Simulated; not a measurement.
Theory: DFT PBE, scalar-relativistic, plane waves, PAW. Cutoff 420 eV, Γ-centred meshes of about 0.25 Å⁻¹ or finer for metals and 0.3 Å⁻¹ for insulators (2π included), Gaussian smearing. No spin polarisation.

Structures of TiRu4, relaxed with PBE:

A.

```cif
data_structure
_symmetry_space_group_name_H-M 'P2_1/m'
_symmetry_Int_Tables_number 11
_cell_length_a 4.7716
_cell_length_b 4.3493
_cell_length_c 7.2278
_cell_angle_alpha 90.000
_cell_angle_beta 108.742
_cell_angle_gamma 90.000
_cell_volume 142.05
loop_
_atom_site_label
_atom_site_type_symbol
_atom_site_symmetry_multiplicity
_atom_site_Wyckoff_symbol
_atom_site_fract_x
_atom_site_fract_y
_atom_site_fract_z
_atom_site_occupancy
Ti1 Ti 2 e 0.04992 0.25000 0.80098 1
Ru1 Ru 2 e 0.13746 0.75000 0.60086 1
Ru2 Ru 2 e 0.33971 0.75000 0.99447 1
Ru3 Ru 2 e 0.27716 0.25000 0.20695 1
Ru4 Ru 2 e 0.54158 0.75000 0.40396 1
```

B.

```cif
data_structure
_symmetry_space_group_name_H-M 'I4/m'
_symmetry_Int_Tables_number 87
_cell_length_a 6.1124
_cell_length_b 6.1124
_cell_length_c 3.8215
_cell_angle_alpha 90.000
_cell_angle_beta 90.000
_cell_angle_gamma 90.000
_cell_volume 142.78
loop_
_atom_site_label
_atom_site_type_symbol
_atom_site_symmetry_multiplicity
_atom_site_Wyckoff_symbol
_atom_site_fract_x
_atom_site_fract_y
_atom_site_fract_z
_atom_site_occupancy
Ti1 Ti 2 a 0.00000 0.00000 0.00000 1
Ru1 Ru 8 h 0.09604 0.69104 0.50000 1
```

C.

```cif
data_structure
_symmetry_space_group_name_H-M 'P-3m1'
_symmetry_Int_Tables_number 164
_cell_length_a 2.7563
_cell_length_b 2.7563
_cell_length_c 10.8413
_cell_angle_alpha 90.000
_cell_angle_beta 90.000
_cell_angle_gamma 120.000
_cell_volume 71.33
loop_
_atom_site_label
_atom_site_type_symbol
_atom_site_symmetry_multiplicity
_atom_site_Wyckoff_symbol
_atom_site_fract_x
_atom_site_fract_y
_atom_site_fract_z
_atom_site_occupancy
Ti1 Ti 1 a 0.00000 0.00000 0.00000 1
Ru1 Ru 2 d 0.66667 0.33333 0.40491 1
Ru2 Ru 2 d 0.66667 0.33333 0.79513 1
```

With PBE the energies per atom relative to A are: B +25 meV, C +104 meV.

**Question.** What do the differences become with r2SCAN (500 eV) at these PBE geometries?

**Answer.** The order stays A < B < C.

| cell | group | coarse PBE screen (meV/atom, to 10) | PBE, fine mesh (meV/atom) | r2SCAN at the PBE cell (meV/atom) | r2SCAN pressure (GPa) | gap PBE (eV) | gap r2SCAN (eV) |
| --- | --- | --- | --- | --- | --- | --- | --- |
| A | P2_1/m | 0 | 0 | 0 | -5.1 | 0.00 | 0.00 |
| B | I4/m | 30 | 25 | 25 | -5.2 | 0.00 | 0.00 |
| C | P-3m1 | 110 | 104 | 113 | -5.0 | 0.00 | 0.00 |

Energies count from A, gaps are read on the mesh, and pressure is positive in compression.

The k mesh leaves some 4 meV/atom of noise in the energy of each metallic cell. Trial moments fell under 0.15 μB along the way in P2_1/m, I4/m and P-3m1; another start might hold them. With atoms moved at random, A came back. B and C had no clear such test and can be saddle points.

Wall times, where recorded: PBE single point (3 runs, 5 to 10 atoms), 7.5 to 68 s each on one thread; r2SCAN single point (3 runs, 5 to 10 atoms), 28 s to 2.5 min each on one thread; PBE cell relaxation (3 runs, 5 to 10 atoms), 47 s to 7.7 min each on one thread; PBE phonon run, 16 min on 3 threads. They ran on Intel Xeon Platinum 8488C (Sapphire Rapids). Launch command of the longest: `dft run input.yaml --threads 3 --pin off --max-ram 7680MiB --backend cpu --events-out ev --progress --plain --runs-dir out`. The times give a sense of scale, and aren't a controlled comparison. The hosts were shared with other jobs. The program was a development build.
